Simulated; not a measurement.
# ThSb (rocksalt): a single-point run

The task is a single-point run on ThSb (rocksalt). The structure is shown as the input types it.

Program: an electronic-structure code. Level of theory: Kohn-Sham DFT, with the functional, basis and potentials that each input names (as first typed). These are calculated values, not measurements.

## Step 1: Starting point

The structure is cubic, space group Fm-3m (No. 225). The conventional cell has a = 6.375 Å, b = 6.375 Å, c = 6.375 Å, α = 90.00°, β = 90.00°, γ = 90.00°. Around Th (site symmetry m-3m) lie 6 Sb at 3.19 Å. Sb (site symmetry m-3m) is surrounded by 6 Th at 3.19 Å.

Coordinates:

```xyz
2
Lattice="0.0000 3.1875 3.1875 3.1875 0.0000 3.1875 3.1875 3.1875 0.0000" Properties=species:S:1:pos:R:3 pbc="T T T"
Th    3.1875    3.1875    3.1875
Sb    0.0000    0.0000    0.0000
```

## Step 2: Input and run

Contents of input.yaml:

```yaml
crystal:
  lattice:
    - [0.0, 3.1874505908, 3.1874505908]
    - [3.1874505908, 0.0, 3.1874505908]
    - [3.1874505908, 3.1874505908, 0.0]
  atoms:
    - { symbol: Th, position: [0.5, 0.5, 0.5] }
    - { symbol: Sb, position: [0.0, 0.0, 0.0] }
basis:
  ecutwfc: 500
  ecutrho_ratio: 4
kpoints:
  mp_grid: { grid: [10, 10, 10] }
hamiltonian:
  xc: r2scan
  hubbard: { sites: [{ species: Th, l: f, u_eff: 20.0 }] }
scf:
  occupations: { method: gaussian, width: 0.05 }
  max_iter: 75
output:
  forces: true
  stress: true
```

Run with:

```
> dft run input.yaml --threads 2 --pin off --max-ram 2662MiB --backend cpu --events-out ev --progress --plain --runs-dir out
```

Q: Will this input give a usable result? If not, why, and what should change?

The run converged and reported no error, with warnings (filled band counts differ across k points). Convergence says nothing about whether the input makes sense.

In the input, hamiltonian.hubbard.sites is [{species: Th, l: f, u_eff: 20.0}]. The U is far outside the few eV that correlated shells need; it reshapes the shell's occupations.

The test: delete hamiltonian.hubbard.sites.

Cost: of two timed runs behind this (inputs of 2 atoms), the shorter took 2.5 s of wall time and the longer 4.4 s, on 2 threads (processor not recorded). Of these: r2SCAN single point, 2.5 s. The program was a development build.
